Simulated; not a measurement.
## Structure relaxation of Ga₃N

Theory: DFT PBE, scalar-relativistic, plane waves, PAW. Cutoff 420 eV, Γ-centred k mesh, Gaussian smearing, no spin polarisation in the final step.

The start puts Ga₃N on the anti-ReO3 structure type (Pm-3m, No. 221), with N in place of Re, Ga in place of O, at a guessed volume.

```
Ga N
1.0
     4.22667    0.00000    0.00000
     0.00000    4.22667    0.00000
     0.00000    0.00000    4.22667
Ga N
3 1
Direct
  0.50000 0.00000 0.00000
  0.00000 0.50000 0.00000
  0.00000 0.00000 0.50000
  0.00000 0.00000 0.00000
```

Cell and atoms relax at zero pressure; the relaxation can't lower the symmetry of the start. After a coarse first stage the cell is made exact in the group found at 0.06 Å.

The zero of energy is the elements' standard structures at the same level (N₂ as a molecule); no fitted shifts are applied.

Describe the relaxed structure.

It keeps Pm-3m (No. 221). The result has the ReO3 structure. Conventional cell: a = 4.370 Å. Ga has 2 N at 2.19 Å; N is coordinated by 6 Ga at 2.19 Å.

Space group Pm-3m (No. 221). a = 4.370 Å, b = 4.370 Å, c = 4.370 Å, α = 90.00°, β = 90.00°, γ = 90.00°
```
atom site symmetry x y z
  Ga    3d    4/mm.m  0.5000  0.0000  0.0000
   N    1a m-3m  0.0000  0.0000  0.0000
```

What are its volume, energy, density and gap?

The volume per atom is 20.87 Å³ and the density is 4.44 g/cm³. The energy over the elements is 0.82 eV/atom and the gap on the 10×10×10 mesh is 0 eV (a metal).

The final run used a 10×10×10 mesh on its 4-atom cell and 0.10 eV smearing. The k mesh leaves about 4 meV/atom of noise in metals. Symmetry constrained the relaxation, so the result can be a saddle point. The steps took about 19 core-seconds in all.

Cost: 3 runs of about 0.31 core-minutes in all, on Intel Xeon 6975P-C (Granite Rapids) (shared hosts).